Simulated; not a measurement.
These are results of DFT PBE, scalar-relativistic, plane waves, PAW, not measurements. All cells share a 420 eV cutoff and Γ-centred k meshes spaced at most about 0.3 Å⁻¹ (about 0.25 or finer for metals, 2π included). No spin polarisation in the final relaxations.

Temperature and zero-point effects are left out. All come from trial cells, and lower structures may exist.

Question: Which of these relaxed structures of Be2CdS is the lowest in energy?
A.

```
CELL_PARAMETERS angstrom
3.15819 0.00000 0.00000
-1.57910 2.73508 0.00000
0.00000 0.00000 6.70433
ATOMIC_POSITIONS crystal
Be 0.66667 0.33333 0.81632
Be 0.66667 0.33333 0.18368
Cd 0.33333 0.66667 0.50000
S 0.00000 0.00000 0.00000
```

B.

```
CELL_PARAMETERS angstrom
3.21571 0.00000 0.00000
0.00000 3.21571 0.00000
0.00000 0.00000 6.71700
ATOMIC_POSITIONS crystal
Be 0.50000 0.00000 0.68561
Be 0.00000 0.50000 0.31439
Cd 0.00000 0.00000 0.00000
S 0.50000 0.50000 0.50000
```

C.

```
CELL_PARAMETERS angstrom
3.14838 0.00000 0.00000
-1.57419 2.72658 0.00000
0.00000 0.00000 13.52882
ATOMIC_POSITIONS crystal
Be 0.33333 0.66667 0.09405
Be 0.66667 0.33333 0.59405
Be 0.66667 0.33333 0.90595
Be 0.33333 0.66667 0.40595
Cd 0.33333 0.66667 0.75000
Cd 0.66667 0.33333 0.25000
S 0.00000 0.00000 0.00000
S 0.00000 0.00000 0.50000
```

D.

```
CELL_PARAMETERS angstrom
3.16273 0.00000 0.00000
-1.58137 2.73901 0.00000
0.00000 0.00000 6.91932
ATOMIC_POSITIONS crystal
Be 0.33333 0.66667 0.31269
Be 0.66667 0.33333 0.68731
Cd 0.00000 0.00000 0.00000
S 0.00000 0.00000 0.50000
```

Answer: B. It has space group P-4m2 (No. 115); the next, A, with space group P-6m2 (No. 187), lies 84 meV/atom higher. Counting Be or Cd atoms around S (for each partner element, those within 1.25 times its shortest distance or 1.15 times the sum of covalent radii, where it is the nearest in units of that sum or under 1.3), the lowest has S 4 and the next has S 6.

Cells relaxed within their symmetry can be saddle points. Some types were kept out of the candidates beforehand, so the set may lack a known form.

Cost: 4 of the runs behind this (PBE cell relaxation; inputs of 4 to 8 atoms) took 57 s to 1.7 min of wall time each, on one thread of Arm Neoverse V1. Launch command: `dft run input.yaml --threads 1 --pin off --max-ram 2560MiB --backend cpu --events-out ev --progress --plain --runs-dir out`. The hosts were shared, so the times are rough. The program was a development build.
